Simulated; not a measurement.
# A trial form of ZnGa4O2

Level of theory: DFT PBE, scalar-relativistic, plane waves, PAW. Cutoff 420 eV, Gaussian smearing, Γ-centred meshes. Cell and atoms relax first on a coarse mesh, the cell is then made exact in the group found at 0.06 to 0.08 Å, and last on a converged mesh; the steps can't lower the symmetry of their start. No spin polarisation.

This trial cell of ZnGa4O2 was written down by chemical analogy (P-4m2, No. 115). Its size is a guess.

```
CELL_PARAMETERS angstrom
3.60000 0.00000 0.00000
0.00000 3.60000 0.00000
0.00000 0.00000 7.90000
ATOMIC_POSITIONS crystal
Zn 0.00000 0.00000 0.50000
Ga 0.50000 0.00000 0.86000
Ga 0.00000 0.50000 0.14000
Ga 0.50000 0.50000 0.66500
Ga 0.50000 0.50000 0.33500
O 0.00000 0.00000 0.00000
O 0.50000 0.50000 0.00000
```

Formation energies are uncorrected and refer to the elements' standard structures at the same level (O₂ as a molecule).

Question: Describe the relaxed structure.

Answer: The symmetry stays P-4m2 (No. 115). The volume per atom grows by 11.5 %, from 14.6 to 16.3 Å³. The shortest distance goes from 2.11 Å (Ga–O) to 2.03 Å (Ga–O). The ratio c/a of the conventional cell changes by a factor of 1.11. Conventional cell: a = 3.608 Å, c = 8.775 Å. Zn is surrounded by 8 Ga at 2.88 Å; around Ga on its first site lie 4 O at 2.03 Å, 2 Ga at 2.79 Å and 4 Ga at 3.16 Å; Ga on its second site is surrounded by 3 Ga at 2.66–2.79 Å, 4 Zn at 2.88 Å and 1 O at 3.06 Å; around O on its first site lie 4 Ga at 2.03 Å and 4 O at 2.55 Å; O on its second site has 4 Ga at 2.03 Å, 4 O at 2.55 Å and 2 Ga at 3.06 Å.

```
CELL_PARAMETERS angstrom
3.60769 0.00000 0.00000
0.00000 3.60769 0.00000
0.00000 0.00000 8.77465
ATOMIC_POSITIONS crystal
Zn 0.00000 0.00000 0.50000
Ga 0.50000 0.00000 0.89413
Ga 0.00000 0.50000 0.10587
Ga 0.50000 0.50000 0.65151
Ga 0.50000 0.50000 0.34849
O 0.00000 0.00000 0.00000
O 0.50000 0.50000 0.00000
```

Question: How does it come out in energy, and is it a metal?

Answer: The energy over the elements is −0.64 eV/atom and the gap on the 8×8×4 mesh of the 7-atom cell is 0 eV (a metal).

The last run used Gaussian smearing of 0.10 eV. A structure relaxed within its symmetry needn't be a true minimum. Another cell of the same search, in I-42m, lies 88 meV/atom lower, so this cell isn't the stable form at this level.

Wall times with 7 atoms in the input, where recorded: PBE single point (2 runs), 81 to 84 s each; PBE cell relaxation (3 runs), 2.3 to 7.5 min each. They ran on one thread of Intel Xeon at 2.5 GHz (Skylake/Cascade Lake). Launch command: `dft run input.yaml --threads 1 --pin off --max-ram 2560MiB --backend cpu --events-out ev --progress --plain --runs-dir out`. Each time covers all that its run computed. The hosts were shared with other jobs. The program was a development build.
